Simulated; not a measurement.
The calculation used DFT PBE, scalar-relativistic, plane waves, PAW. All cells share a 420 eV cutoff and Γ-centred k meshes spaced at most about 0.3 Å⁻¹ (about 0.25 or finer for metals, 2π included). No spin polarisation in the final relaxations.

Temperature and zero-point effects are left out. All come from trial cells, and lower structures may exist.

**Question.** These unrelaxed guesses for Mo₂W are each relaxed within their symmetry. Order them by the energy at which they end, lowest first.
A.

```xyz
3
Lattice="2.9291 0.0000 0.0000 -1.4645 2.5367 0.0000 0.0000 0.0000 7.1747" Properties=species:S:1:pos:R:3 pbc="T T T"
Mo    1.4645    0.8456    5.9789
Mo    0.0000    1.6911    1.1958
W     0.0000    0.0000    3.5874
```

B.

```xyz
3
Lattice="4.6496 0.0000 0.0000 -2.3248 4.0267 0.0000 0.0000 0.0000 2.8473" Properties=species:S:1:pos:R:3 pbc="T T T"
Mo    0.0000    2.6845    0.9491
Mo    2.3248    1.3422    1.8982
W     0.0000    0.0000    0.0000
```

**Answer.** B (ends in P-3m1, 0 meV/atom), A (ends in P-3m1, cadmium iodide type, 0.39 eV/atom).

Spin–orbit coupling, which can matter for W, is left out. Cells relaxed within their symmetry can be saddle points. Some candidate types were left out of the draw beforehand, so a known form may be missing.

Time and hardware: of two of the runs behind this (PBE cell relaxation; inputs of 3 atoms), the shorter took 65 s of wall time and the longer 70 s, on one thread of Intel Xeon Platinum 8488C (Sapphire Rapids). The hosts were shared, so the times are rough. The program was a development build.
